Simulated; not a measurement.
Theory: DFT PBE, scalar-relativistic, plane waves, PAW. Each cell gets a short relaxation within its symmetry: 420 eV, a coarse mesh through Γ, smearing of 0.15 eV, at most 16 steps to 0.08 eV/Å and 0.8 GPa. Magnetic atoms start with parallel moments. Energies are free energies per atom, good to about 0.1 eV/atom between metallic cells, end volumes are rough, and groups of ends are read at 0.1 Å.

Two unrelaxed guesses for CrCl₄:

A.

```
Cr Cl
1.0
     8.47535    0.00000    0.00000
     0.00000    2.85169    3.07493
     0.00000   -2.85169    3.07493
Cr Cl
1 4
Direct
  0.50000 0.59300 0.59300
  0.26060 0.90281 0.48661
  0.73940 0.48661 0.90281
  0.26060 0.48661 0.90281
  0.73940 0.90281 0.48661
```

B.

```
Cr Cl
1.0
     5.16989    0.00000    0.00000
     0.00000    5.16989    0.00000
     0.00000    0.00000    5.16989
Cr Cl
1 4
Direct
  0.00000 0.00000 0.00000
  0.25000 0.25000 0.25000
  0.75000 0.75000 0.25000
  0.25000 0.75000 0.75000
  0.75000 0.25000 0.75000
```

Task: Compare their energies before and after the relaxation.

Result: As given, B is lower by 0.77 eV/atom. Relaxed, B is lower by 0.38 eV/atom, so the order holds. A goes from Amm2 at 29.7 Å³/atom to Cmmm at 34.1 Å³/atom and gains 0.53 eV/atom. B goes from P-43m at 27.6 Å³/atom to P-43m at 35.1 Å³/atom and gains 0.14 eV/atom. The closest pair in A goes from Cl–Cl at 2.37 Å to Cr–Cl at 2.19 Å. The closest pair in B goes from Cr–Cl at 2.24 Å to Cr–Cl at 2.11 Å. At the end: counting Cl atoms around Cr (those within 1.25 times the shortest such distance or 1.15 times the sum of covalent radii, 1.27 where that leaves under three), A and B both have Cr 4.

No dispersion correction is applied, so the spacing and binding between layers, chains or molecules are poorly described (Cmmm, P-43m), and this can change margins and order among such cells. No Hubbard U is applied to the 3d shell of Cr. Other magnetic orders may lie lower.

Time and hardware: of two of the runs behind this (PBE cell relaxation; inputs of 5 atoms), the shorter needed 22 s of wall time and the longer 1.8 min, on one thread of Arm Neoverse V2. Launch command: `dft run input.yaml --threads 1 --pin off --max-ram 2560MiB --backend cpu --events-out ev --progress --plain --runs-dir out`. The hosts were shared, so the times are rough. The program was a development build.
